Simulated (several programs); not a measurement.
## SnBrI (Janus 2H monolayer) from semi-empirical methods to plane-wave DFT

SnBrI as a Janus 2H monolayer, relaxed with r2SCAN in the unnamed code, was computed with several methods. In-plane lattice: a = 4.278 Å, b = 4.278 Å, γ = 120.0°; thickness between the outer nuclei 3.84 Å. Sn is surrounded by 3 Br at 3.05 Å and 3 I at 3.21 Å; Br is surrounded by 3 Sn at 3.05 Å; I is surrounded by 3 Sn at 3.21 Å. Simulation only: spin-unpolarised, and no claim that this is the phase found in nature.

```yaml
crystal:
  lattice:
    - [4.27810, 0.00000, 0.00000]
    - [-2.13905, 3.70494, 0.00000]
    - [0.00000, 0.00000, 30.72192]
  atoms:
    - { symbol: Sn, position: [0.33333, 0.66667, 0.29590] }
    - { symbol: Br, position: [0.66667, 0.33333, 0.35402] }
    - { symbol: I, position: [0.66667, 0.33333, 0.22893] }
```
The sheet repeats along a and b alone.

Gaps and times are for a single point on this cell. Times are rough, from shared hosts (Arm Neoverse V1; Arm Neoverse V2), and each method has its own mesh and cell size. PM6 (MOPAC), PM7 (MOPAC), GFN1-xTB (tblite), GFN2-xTB (tblite) treat a cluster of cells at its zone centre, which samples few k points: where these miss a band edge, the gap comes out too large for that reason alone. Gaps from k meshes are read at a limited set of points (mesh, symmetry points, PBE's band edges), so each method's own least gap may be somewhat smaller. xTB and the PM methods were fitted mostly to molecules, and can miss a solid's gap by electronvolts. Minimal bases can be far off for gaps. Times of the plane-wave rungs are withheld (a dash), since they come from other jobs, hosts and meshes; the meshes of hybrids and Hartree-Fock don't converge their gaps to the digits shown. GLLB-SC's gap includes the derivative discontinuity. d marks a direct gap, i an indirect one (no mark: not told apart), a dash a value that wasn't computed or didn't pass its checks.

```csv
method,kind,gap (eV),atoms computed,processor time
GFN1-xTB (tblite),tight binding,3.90,cluster,–
PM7 (MOPAC),semi-empirical,7.19,cluster,–
PM6 (MOPAC),semi-empirical,6.16,cluster,–
GFN2-xTB (tblite),tight binding,3.96,cluster,–
"light PBE (260 eV, its own mesh)",light plane-wave,2.35 i,3,6.4 s
PBE/single zeta (GPAW),small basis,2.44 i,3,–
PBE,semilocal,2.33 i,3,–
LDA,semilocal,2.27 i,3,–
r2SCAN,semilocal,2.52 i,3,–
GLLB-SC (GPAW),model potential,3.73,3,–
PBE+SOC,semilocal,2.16 i,3,–
PBE0,hybrid,3.64 i,3,–
HSE06,hybrid,2.96 i,3,–
r2SCANh,hybrid,3.01 i,3,–
Hartree-Fock,exact exchange,7.89 i,3,–
```

Against HSE06 (2.96 eV) the nearest gap at the points sampled is that of r2SCANh (+0.05 eV) and the farthest that of Hartree-Fock (+4.93 eV). HSE06 is only a yardstick of convenience, and nearness to it can be luck.

Only the rows marked +SOC include spin-orbit coupling.
